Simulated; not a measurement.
HfSi: levels along high-symmetry lines

```yaml
crystal:
  lattice:
    - [0.00000, 3.02890, 3.02890]
    - [3.02890, 0.00000, 3.02890]
    - [3.02890, 3.02890, 0.00000]
  atoms:
    - { symbol: Hf, position: [0.00000, 0.00000, 0.00000] }
    - { symbol: Si, position: [0.25000, 0.25000, 0.25000] }
```

Atoms are numbered in the order listed.

The conventional cell has a = 6.058 Å, b = 6.058 Å, c = 6.058 Å, α = 90.00°, β = 90.00°, γ = 90.00°. Hf (atom 1) has 4 Si at 2.62 Å as nearest neighbours. Around Si (atom 2) lie 4 Hf at 2.62 Å.

The cell was built from the zincblende type and relaxed in the same program, and has space group F-43m; it needn't be a known or the stable phase.

No spin–orbit coupling, which matters for the heavy atoms here.

Computed with DFT, PBE, all-electron LAPW, scalar-relativistic.

Settings: a Γ-centred 12×12×12 k mesh, Fermi–Dirac smearing of 0.05 eV, basis error target 0.25 meV/atom, no spin polarisation.

Points in fractions of the reciprocal vectors of this cell: Γ (0, 0, 0), X (-0.5, -0.5, 0), U (-0.375, -0.375, 0.25), K (-0.375, 0, 0.375), L (0, 0, 0.5), W (-0.5, -0.25, 0.25). The path joins them by straight lines in the order Γ–X–U–K–Γ–L–W–X; legs that retrace an earlier one aren't tabulated. Energies are in eV from the top of the valence band.

(1) Metal or insulator at this level of theory?

(2) Tabulate bands 24 to 30, counted from the lowest band of the run, along the path.

## Answers

(1) An insulator or semiconductor: gap 0.10 eV, direct at X (-0.5, -0.5, 0) (so small a gap may close at points that the mesh and path miss).

(2) 
```tsv
k (1/Å)	point	band 24	band 25	band 26	band 27	band 28	band 29	band 30
0.00	Γ	-8.10	-1.23	-1.23	-1.23	1.71	1.71	4.06
0.26		-7.87	-1.60	-1.12	-1.12	1.36	1.84	4.75
0.52		-7.26	-2.29	-0.78	-0.78	0.66	2.18	4.50
0.78		-6.49	-2.87	-0.30	-0.30	0.17	2.43	2.58
1.04	X	-6.10	-3.11	0.00	0.00	0.10	1.50	2.78
1.13		-6.10	-3.08	-0.14	-0.02	0.12	1.55	2.63
1.22		-6.10	-2.97	-0.48	-0.08	0.15	1.69	2.43
1.31		-6.12	-2.81	-0.88	-0.16	0.22	1.89	2.22
1.40	U	-6.16	-2.59	-1.29	-0.26	0.34	2.02	2.12
1.56		-6.18	-2.40	-1.57	-0.28	0.40	1.89	2.28
1.72		-6.20	-2.20	-1.82	-0.27	0.42	1.84	2.34
1.88		-6.18	-2.40	-1.57	-0.28	0.40	1.89	2.28
2.04	K	-6.16	-2.59	-1.29	-0.26	0.34	2.02	2.12
2.31		-6.51	-2.25	-1.64	-0.55	1.23	1.46	2.61
2.59		-7.21	-2.18	-1.14	-0.84	1.25	2.01	3.21
2.86		-7.85	-1.62	-1.13	-1.11	1.48	1.73	4.78
3.14	Γ	-8.10	-1.23	-1.23	-1.23	1.71	1.71	4.06
3.36		-7.93	-1.51	-1.15	-1.15	1.64	1.64	4.56
3.59		-7.48	-2.06	-1.00	-1.00	1.62	1.62	3.95
3.81		-6.94	-2.53	-0.91	-0.91	1.90	1.90	2.46
4.04	L	-6.68	-2.73	-0.89	-0.89	1.87	2.18	2.18
4.22		-6.60	-2.65	-1.06	-0.80	1.61	2.10	2.19
4.40		-6.41	-2.45	-1.46	-0.56	1.00	1.95	2.25
4.59		-6.20	-2.20	-1.82	-0.27	0.42	1.84	2.34
4.77	W	-6.11	-2.09	-1.93	-0.21	0.26	1.79	2.41
4.90		-6.10	-2.49	-1.44	-0.19	0.25	1.77	2.43
5.03		-6.10	-2.83	-0.83	-0.13	0.21	1.70	2.48
5.16		-6.10	-3.04	-0.26	-0.06	0.15	1.58	2.60
5.29	X	-6.10	-3.11	0.00	0.00	0.10	1.50	2.78
```

Run time: the run behind this (2 atoms in its input) took 51 s of wall time on one thread (processor not recorded). The program was a development build.
